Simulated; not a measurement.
## Is this TlCr₂ structure a true minimum?

Theory: DFT PBE, scalar-relativistic, plane waves, PAW. Plane waves to 420 eV, a k mesh through Γ of 10×10×10 on the computed 6-atom cell and Gaussian smearing (0.10 eV); collinear spin from starting moments 0.2 0.2 0.2 0.2 0 0 μB.

The cell below (6 atoms, Fd-3m (No. 227)) is relaxed within its symmetry. It is a trial structure, and others of TlCr₂ can lie lower.

```xyz
6
Lattice="0.0000 3.5906 3.5906 3.5906 0.0000 3.5906 3.5906 3.5906 0.0000" Properties=species:S:1:pos:R:3 pbc="T T T"
Cr    0.8976    0.8976    0.8976
Cr    0.8976    2.6929    2.6929
Cr    2.6929    2.6929    0.8976
Cr    2.6929    0.8976    2.6929
Tl    3.5906    3.5906    3.5906
Tl    5.3859    5.3859    5.3859
```

For the test it was strained at random by about 1.5 %, the atoms were moved at random (σ = 0.05 Å), and all was relaxed without symmetry on a coarse k mesh with 0.1 eV smearing.

The k mesh leaves about 4 meV/atom of noise in metals. Spin–orbit coupling is left out.

(1) Does it come back?

Answers

(1) It returns to Fd-3m (No. 227), within 1 meV/atom of the start's energy. So it is a local minimum, stable against the distortions that fit this cell and this draw; softer or longer ones aren't excluded.

Cost: 3 runs of about 7.5 core-minutes in all, on Arm Neoverse V1 (shared hosts).